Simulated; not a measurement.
**Cs2NaYBr6 (element-swapped structure): how the settings move a single-point run**

How sensitive is a single-point run of Cs2NaYBr6 (element-swapped structure) to its settings? A reference run comes first, then four runs with altered input.

Method: reference: DFT PBEsol, plane waves, PAW, scalar-relativistic, no spin polarisation.

### 1 The starting structure

It takes space group Fm-3m (No. 225, cubic). The conventional cell has a = 11.236 Å, b = 11.236 Å, c = 11.236 Å, α = 90.00°, β = 90.00°, γ = 90.00°. Cs (site symmetry -43m) is surrounded by 12 Br at 3.97 Å. Around Y (site symmetry m-3m) lie 6 Br at 2.74 Å. Br (site symmetry 4mm) is surrounded by 1 Y at 2.74 Å and 1 Na at 2.88 Å and 4 Cs at 3.97 Å. Na (site symmetry m-3m) is surrounded by 6 Br at 2.88 Å.

As a file:

```
Cs Y Br Na
1.0
     0.00000    5.61785    5.61785
     5.61785    0.00000    5.61785
     5.61785    5.61785    0.00000
Cs Y Br Na
2 1 6 1
Cartesian
  2.8089 2.8089 2.8089
  8.4268 8.4268 8.4268
  0.0000 0.0000 0.0000
  2.7404 5.6179 5.6179
  5.6179 2.7404 5.6179
  8.4953 5.6179 5.6179
  5.6179 8.4953 5.6179
  5.6179 5.6179 2.7404
  5.6179 5.6179 8.4953
  5.6179 5.6179 5.6179
```

### 2 Reference

Contents of input.yaml:

```yaml
crystal:
  lattice:
    - [0.0, 5.617851, 5.617851]
    - [5.617851, 0.0, 5.617851]
    - [5.617851, 5.617851, 0.0]
  atoms:
    - { symbol: Cs, position: [0.25, 0.25, 0.25] }
    - { symbol: Cs, position: [0.75, 0.75, 0.75] }
    - { symbol: "Y", position: [0.0, 0.0, 0.0] }
    - { symbol: Br, position: [0.7561, 0.2439, 0.2439] }
    - { symbol: Br, position: [0.2439, 0.7561, 0.2439] }
    - { symbol: Br, position: [0.2439, 0.7561, 0.7561] }
    - { symbol: Br, position: [0.7561, 0.2439, 0.7561] }
    - { symbol: Br, position: [0.2439, 0.2439, 0.7561] }
    - { symbol: Br, position: [0.7561, 0.7561, 0.2439] }
    - { symbol: Na, position: [0.5, 0.5, 0.5] }
  symmetry: { tolerance: 0.0003 }
kpoints:
  mp_grid: { grid: [3, 3, 3], shift: [0, 0, 0] }
magnetization:
  spin_polarized: false
scf:
  occupations: { method: cold, width: 0.0391 }
hamiltonian:
  pseudopotentials: { kind: paw }
  xc: pbesol
basis:
  ecutwfc: 420
output:
  forces: true
  stress: true
  eigenvalues: true
  write_density: true
  write_potential: true
  elf: true
  volumetric_format: npy
```

Command:

```sh
$ dft run input.yaml --threads 1 --pin off --max-ram 2560MiB --backend cpu --events-out ev --progress --plain --runs-dir out
```

Log, shortened:

```text
Warning: RAYON_NUM_THREADS=1 ignored (pool sized by the plan → 1); use --threads N
[...]
Pseudopotentials: kind: paw
Pseudopotential: Cs, paw, valence charge 9, recommended cutoff 420 eV (normal), Cs.paw
Pseudopotential: Y, paw, valence charge 11, recommended cutoff 420 eV (normal), Y.paw
Pseudopotential: Br, paw, valence charge 7, recommended cutoff 420 eV (normal), Br.paw
Pseudopotential: Na, paw, valence charge 9, recommended cutoff 420 eV (normal), Na.paw
Functional definition: PBEsol
[...]
Crystal: 10 atoms, lattice volume = 354.602 Å³
Basis set: ecut = 420 eV, 6879 PW (Γ), exchange–correlation on 108×108×108 points (8 copies of the dense FFT grid, shifted against one another)
Bands: 50, of which v1, the nominal top of the filled ones, is band 40 counted from 1 (39 counted from 0)
Symmetry: 48 space group operations
Space group: Fm-3m (ITA 225), of the structure as read, at distance tolerance 2.1e-3 Å
k-points: 4 of 27
[...]
SCF iter   1: F=—  HF=-32879.784507 eV  |F-HF|=—  |Δ(HF+E_count)|=         —  Δρ=1.82e-3  dr2=1.72e-2  ethr=1.77e-3  ⟨swp⟩=13.2  Hψ=1131  notcnv=0  defer=1
[...]
SCF iter   7: F=-32879.783915 eV  HF=-32879.783915 eV  |F-HF|=4.14e-9  |Δ(HF+E_count)|=   1.87e-7  S|Δr|=    0.00e0  Δρ=8.98e-7  dr2=6.07e-9  ethr=1.25e-10  ⟨swp⟩=17.0  Hψ=1632  notcnv=0
[...]
SCF converged after 7 iterations
Stability not checked: this state was not tested for a lower state beside it, because cold or Methfessel-Paxton smearing, or corrected tetrahedra, fill the levels in a way that the test cannot read (fill_not_monotonic; see scf.lower_state_search)
Free energy (F): -32879.783915 eV
[...]
E sigma→0 (E₀):  -32879.783915 eV
Fermi energy:    4.519840 eV
Step filling:    the computed levels leave a gap of 4.2117 eV = 107.7 smearing widths at the electron count; against every level under it full and every level over it empty, smearing changes F+E_penalty+E_count by +0.00e0 meV and its σ→0 estimate by +0.00e0 meV
[...]
--- Forces (eV/Å), atoms counted from 1 ---
  atom   1  Cs     0.00000000    -0.00000000     0.00000000
  atom   2  Cs     0.00000000    -0.00000000     0.00000000
  atom   3  Y     -0.00000000     0.00000000    -0.00000000
  atom   4  Br     0.12669504    -0.00000000     0.00000000
  atom   5  Br     0.00000000     0.12669504    -0.00000000
  atom   6  Br    -0.12669504     0.00000000     0.00000000
  atom   7  Br    -0.00000000    -0.12669504     0.00000000
  atom   8  Br     0.00000000    -0.00000000     0.12669504
[...]
--- Stress (GPa, compression-positive) ---
        0.120276       0.000000      -0.000000
        0.000000       0.120276      -0.000000
       -0.000000      -0.000000       0.120276
  P = ⅓ Tr σ = 0.1203 GPa (1.203 kbar)
--- Band table (eV) ---
[...]
```

Wall time 4.7 s (1 thread of Intel Xeon 6975P-C (Granite Rapids), shared host); peak memory 0.61 GiB.

### 3 Changing settings: mp_grid.grid [4, 4, 4], lower_state_search off, hubbard.sites [{species: Y, l: d, u_eff: 5.0}], hubbard.double_counting fll

input.yaml: that of step 2 with these lines changed.

```diff
@@ -18,3 +18,3 @@
 kpoints:
-  mp_grid: { grid: [3, 3, 3], shift: [0, 0, 0] }
+  mp_grid: { grid: [4, 4, 4], shift: [0, 0, 0] }
 magnetization:
@@ -23,2 +23,3 @@
   occupations: { method: cold, width: 0.0391 }
+  lower_state_search: "off"
 hamiltonian:
@@ -26,2 +27,3 @@
   xc: pbesol
+  hubbard: { sites: [{ species: "Y", l: d, u_eff: 5.0 }], double_counting: fll }
 basis:
```

Command:

```sh
$ dft run input.yaml --threads 1 --pin off --max-ram 2560MiB --backend cpu --events-out ev --progress --plain --runs-dir out
```

Log, shortened:

```text
Warning: RAYON_NUM_THREADS=1 ignored (pool sized by the plan → 1); use --threads N
Cs: projections on atomic orbitals take those of the free atom [Kr 4d10] 5s2 5p6 6s1, of charge +0.00 (hamiltonian.pseudopotentials.projection_atoms); the dataset's partial waves leave at most 8.5e-6 of an orbital's norm unspanned inside its sphere
Y: projections on atomic orbitals take those of the free atom [Ar 3d10] 4s2 4p6 4d1 5s2, of charge +0.00 (hamiltonian.pseudopotentials.projection_atoms); the dataset's partial waves leave at most 3.7e-6 of an orbital's norm unspanned inside its sphere
Br: projections on atomic orbitals take those of the free atom [Ar 3d10] 4s2 4p5, of charge +0.00 (hamiltonian.pseudopotentials.projection_atoms); the dataset's partial waves leave at most 2.8e-6 of an orbital's norm unspanned inside its sphere
[...]
Step filling:    the computed levels leave a gap of 4.3643 eV = 111.6 smearing widths at the electron count; against every level under it full and every level over it empty, smearing changes F+E_penalty+E_count by +0.00e0 meV and its σ→0 estimate by +0.00e0 meV
[...]
--- Forces (eV/Å), atoms counted from 1 ---
  atom   1  Cs     0.00000000     0.00000000     0.00000000
  atom   2  Cs     0.00000000    -0.00000000    -0.00000000
  atom   3  Y     -0.00000000    -0.00000000     0.00000000
  atom   4  Br     0.55638357    -0.00000000    -0.00000000
  atom   5  Br     0.00000000     0.55638357     0.00000000
  atom   6  Br    -0.55638357     0.00000000     0.00000000
  atom   7  Br    -0.00000000    -0.55638357     0.00000000
  atom   8  Br    -0.00000000    -0.00000000     0.55638357
[...]
--- Stress (GPa, compression-positive) ---
        1.259403      -0.000000       0.000000
       -0.000000       1.259403      -0.000000
       -0.000000       0.000000       1.259403
  P = ⅓ Tr σ = 1.2594 GPa (12.594 kbar)
--- Band table (eV; the first three rows and the last of 8) ---
[...]
Occupation matrices written to <dir>
```

Wall time 11 s (1 thread of Intel Xeon 6975P-C (Granite Rapids), shared host); peak memory 0.72 GiB.

Changing the k-point mesh, search for lower states and Hubbard U moves the energy by +342.0 meV/atom, and the pressure goes from 0.1 to 1.3 GPa, the gap on the mesh goes from 4.21 to 4.36 eV and the largest force goes from 0.13 to 0.56 eV/Å. The U term adds an energy of its own, so the shift says nothing about which run is better. A gap read on a mesh depends on which points the mesh holds, and a coarse mesh shifts the density too. Cost: 9 SCF cycles against 7, 11 s against 4.7 s.

### 4 Changing settings: mp_grid.grid [4, 4, 4], occupations.method methfessel_paxton, occupations.width 0.15

input.yaml: that of step 2 with these lines changed.

```diff
@@ -18,3 +18,3 @@
 kpoints:
-  mp_grid: { grid: [3, 3, 3], shift: [0, 0, 0] }
+  mp_grid: { grid: [4, 4, 4], shift: [0, 0, 0] }
 magnetization:
@@ -22,3 +22,3 @@
 scf:
-  occupations: { method: cold, width: 0.0391 }
+  occupations: { method: methfessel_paxton, width: 0.15 }
 hamiltonian:
@@ -32,5 +32 @@
   eigenvalues: true
-  write_density: true
-  write_potential: true
-  elf: true
-  volumetric_format: npy
```

Command:

```sh
$ dft run input.yaml --threads 1 --pin off --max-ram 2560MiB --backend cpu --events-out ev --progress --plain --runs-dir out
```

Log, shortened:

```text
Warning: RAYON_NUM_THREADS=1 ignored (pool sized by the plan → 1); use --threads N
[...]
[... 6 set-up lines as earlier in the session ...]
[...]
Crystal: 10 atoms, lattice volume = 354.602 Å³
Basis set: ecut = 420 eV, 6879 PW (Γ), exchange–correlation on 108×108×108 points (8 copies of the dense FFT grid, shifted against one another)
Bands: 50, of which v1, the nominal top of the filled ones, is band 40 counted from 1 (39 counted from 0)
[... 1 set-up line as earlier in the session ...]
[...]
Fermi energy:    4.492977 eV
Step filling:    the computed levels leave a gap of 4.2122 eV = 28.1 smearing widths at the electron count; against every level under it full and every level over it empty, smearing changes F+E_penalty+E_count by +1.14e-85 meV and its σ→0 estimate by -1.12e-83 meV
[...]
--- Forces (eV/Å), atoms counted from 1 ---
  atom   1  Cs    -0.00000000     0.00000000    -0.00000000
  atom   2  Cs    -0.00000000    -0.00000000     0.00000000
  atom   3  Y     -0.00000000    -0.00000000    -0.00000000
  atom   4  Br     0.12692777    -0.00000000     0.00000000
  atom   5  Br     0.00000000     0.12692777     0.00000000
  atom   6  Br    -0.12692777    -0.00000000     0.00000000
  atom   7  Br     0.00000000    -0.12692777     0.00000000
  atom   8  Br     0.00000000     0.00000000     0.12692777
[...]
--- Stress (GPa, compression-positive) ---
        0.116977       0.000000       0.000000
        0.000000       0.116977       0.000000
        0.000000      -0.000000       0.116977
  P = ⅓ Tr σ = 0.1170 GPa (1.170 kbar)
--- Band table (eV; the first three rows and the last of 8) ---
[...]
```

It took 6.1 s on 1 thread of Intel Xeon 6975P-C (Granite Rapids), shared host; peak memory 0.65 GiB.

Changing the k-point mesh and smearing leaves the energy as it was (-0.1 meV/atom).

### 5 Changing settings: pseudopotentials.kind nc, xc revpbe

input.yaml: that of step 2 with these lines changed.

```diff
@@ -24,4 +24,4 @@
 hamiltonian:
-  pseudopotentials: { kind: paw }
-  xc: pbesol
+  pseudopotentials: { kind: nc }
+  xc: revpbe
 basis:
```

Command:

```sh
$ dft run input.yaml --threads 1 --pin off --max-ram 2560MiB --backend cpu --events-out ev --progress --plain --runs-dir out
```

Log, shortened:

```text
Warning: basis.ecutwfc = 420 eV is below the records' recommended 1197.300995 eV, and the density's cutoff is lower with it unless basis.ecutrho_ratio is high enough to keep the records' density cutoff: compare with a run at a higher cutoff
Warning: RAYON_NUM_THREADS=1 ignored (pool sized by the plan → 1); use --threads N
[...]
Pseudopotentials: kind: nc
Pseudopotential: Cs, nc, valence charge 9, recommended cutoff 680.284656 eV (normal), Cs.nc.paw
Pseudopotential: Y, nc, valence charge 11, recommended cutoff 979.609905 eV (normal), Y.nc.paw
Pseudopotential: Br, nc, valence charge 7, recommended cutoff 625.861884 eV (normal), Br.nc.paw
Pseudopotential: Na, nc, valence charge 9, recommended cutoff 1197.300995 eV (normal), Na.nc.paw
Functional definition: revPBE
[...]
Crystal: 10 atoms, lattice volume = 354.602 Å³
Basis set: ecut = 420 eV, 6879 PW (Γ), exchange–correlation on 108×108×108 points (8 copies of the dense FFT grid, shifted against one another)
[...]
Free energy (F): -6810.909256 eV
[...]
E sigma→0 (E₀):  -6810.909256 eV
Fermi energy:    4.812693 eV
Step filling:    the computed levels leave a gap of 4.3429 eV = 111.1 smearing widths at the electron count; against every level under it full and every level over it empty, smearing changes F+E_penalty+E_count by +0.00e0 meV and its σ→0 estimate by +0.00e0 meV
[...]
--- Forces (eV/Å), atoms counted from 1 ---
  atom   1  Cs    -0.00000000     0.00000000    -0.00000000
  atom   2  Cs    -0.00000000     0.00000000     0.00000000
  atom   3  Y     -0.00000000    -0.00000000    -0.00000000
  atom   4  Br     0.24459214     0.00000000    -0.00000000
  atom   5  Br     0.00000000     0.24459214    -0.00000000
  atom   6  Br    -0.24459214    -0.00000000     0.00000000
  atom   7  Br    -0.00000000    -0.24459214     0.00000000
  atom   8  Br    -0.00000000     0.00000000     0.24459214
[...]
--- Stress (GPa, compression-positive) ---
        2.768057      -0.000000       0.000000
        0.000000       2.768057      -0.000000
        0.000000      -0.000000       2.768057
  P = ⅓ Tr σ = 2.7681 GPa (27.681 kbar)
--- Band table (eV) ---
[...]
```

Wall time 4.1 s (1 thread of Intel Xeon 6975P-C (Granite Rapids), shared host); peak memory 0.48 GiB.

Total energies don't compare across a change of potentials and functional; the pressure goes from 0.1 to 2.8 GPa, the gap on the mesh goes from 4.21 to 4.34 eV and the largest force goes from 0.13 to 0.24 eV/Å. The cutoff is far under what these potentials recommend, so these values carry a basis error that can be large.

### 6 Changing settings: lower_state_search off

input.yaml: that of step 2 with these lines changed.

```diff
@@ -23,2 +23,3 @@
   occupations: { method: cold, width: 0.0391 }
+  lower_state_search: "off"
 hamiltonian:
@@ -32,5 +33 @@
   eigenvalues: true
-  write_density: true
-  write_potential: true
-  elf: true
-  volumetric_format: npy
```

Command:

```sh
$ dft run input.yaml --threads 1 --pin off --max-ram 2560MiB --backend cpu --events-out ev --progress --plain --runs-dir out
```

Log, shortened:

```text
Warning: RAYON_NUM_THREADS=1 ignored (pool sized by the plan → 1); use --threads N
[...]
[... 6 set-up lines as earlier in the session ...]
[...]
Crystal: 10 atoms, lattice volume = 354.602 Å³
Basis set: ecut = 420 eV, 6879 PW (Γ), exchange–correlation on 108×108×108 points (8 copies of the dense FFT grid, shifted against one another)
Bands: 50, of which v1, the nominal top of the filled ones, is band 40 counted from 1 (39 counted from 0)
[... 1 set-up line as earlier in the session ...]
[...]
E sigma→0 (E₀):  -32879.783915 eV
Fermi energy:    4.519840 eV
Step filling:    the computed levels leave a gap of 4.2117 eV = 107.7 smearing widths at the electron count; against every level under it full and every level over it empty, smearing changes F+E_penalty+E_count by +0.00e0 meV and its σ→0 estimate by +0.00e0 meV
[...]
--- Forces (eV/Å), atoms counted from 1 ---
  atom   1  Cs     0.00000000     0.00000000     0.00000000
  atom   2  Cs     0.00000000    -0.00000000    -0.00000000
  atom   3  Y     -0.00000000    -0.00000000     0.00000000
  atom   4  Br     0.12669660    -0.00000000    -0.00000000
  atom   5  Br     0.00000000     0.12669660     0.00000000
  atom   6  Br    -0.12669660     0.00000000    -0.00000000
  atom   7  Br     0.00000000    -0.12669660     0.00000000
  atom   8  Br     0.00000000     0.00000000     0.12669660
[...]
--- Stress (GPa, compression-positive) ---
        0.120277      -0.000000       0.000000
       -0.000000       0.120277      -0.000000
       -0.000000      -0.000000       0.120277
  P = ⅓ Tr σ = 0.1203 GPa (1.203 kbar)
--- Band table (eV) ---
[...]
```

Wall time 3.8 s (1 thread of Intel Xeon 6975P-C (Granite Rapids), shared host); peak memory 0.62 GiB.

The changed input (search for lower states) leaves the energy the same to the digits printed.

### 7 Comparison

| run | ending | energy change | pressure (GPa) | gap (eV) | force (eV/Å) | cycles | time |
| --- | --- | --- | --- | --- | --- | --- | --- |
| reference | converged | 0 | 0.1 | 4.21 | 0.13 | 7 | 4.7 s |
| 1: mp_grid.grid [4, 4, 4], lower_state_search off, hubbard.sites [{species: Y, l: d, u_eff: 5.0}], hubbard.double_counting fll | converged | +342.0 meV/atom (U changed: no physical gain or loss) | 1.3 | 4.36 | 0.56 | 9 | 11 s |
| 2: mp_grid.grid [4, 4, 4], occupations.method methfessel_paxton, occupations.width 0.15 | converged | -0.1 meV/atom (σ→0) | 0.1 | 4.21 | 0.13 | 7 | 6.1 s |
| 3: pseudopotentials.kind nc, xc revpbe | converged | not comparable | 2.8 | 4.34 | 0.24 | 9 | 4.1 s |
| 4: lower_state_search off | converged | 0.0 meV/atom | 0.1 | 4.21 | 0.13 | 7 | 3.8 s |

Times don't compare one to one where runs were asked for different outputs or read a saved state (see the inputs); cycles may leave out searches for a lower state.

Residual by cycle in the longest SCF loop of each run; runs are numbered as in the table. The quantity is the density residual dr2, in eV.

| cycle | reference | run 1 | run 2 | run 3 | run 4 |
| --- | --- | --- | --- | --- | --- |
| 1 | 0.0172 | 4.18 | 0.0163 | 8.91 | 0.0172 |
| 2 | 0.00369 | 0.983 | 0.00403 | 1.48 | 0.00369 |
| 3 | 1.7e-4 | 0.0652 | 1.7e-4 | 0.133 | 1.7e-4 |
| 4 | 2.7e-5 | 0.00295 | 4.2e-5 | 0.0136 | 2.7e-5 |
| 5 | 1.2e-6 | 1.7e-4 | 1.5e-6 | 4.6e-4 | 1.2e-6 |
| 6 | 1.1e-7 | 9.5e-6 | 1.3e-7 | 2.2e-5 | 1.1e-7 |
| 7 | 6.1e-9 | 1.0e-6 | 6.8e-9 | 1.8e-6 | 6.1e-9 |
| 8 | - | 1.2e-7 | - | 1.4e-7 | - |
| 9 | - | 5.3e-9 | - | 1.1e-8 | - |

What this shows: Run 3 ran under the cutoff that the potentials recommend, as the log warns, so basis error is mixed into its values, and swamps them where the cutoff is far short. A changed U is a change of model: its shifts are not errors of convergence. The gap of the reference lacks spin-orbit coupling, though the cell holds Cs.

Caveats on the reference run: the structure is made up and not relaxed.
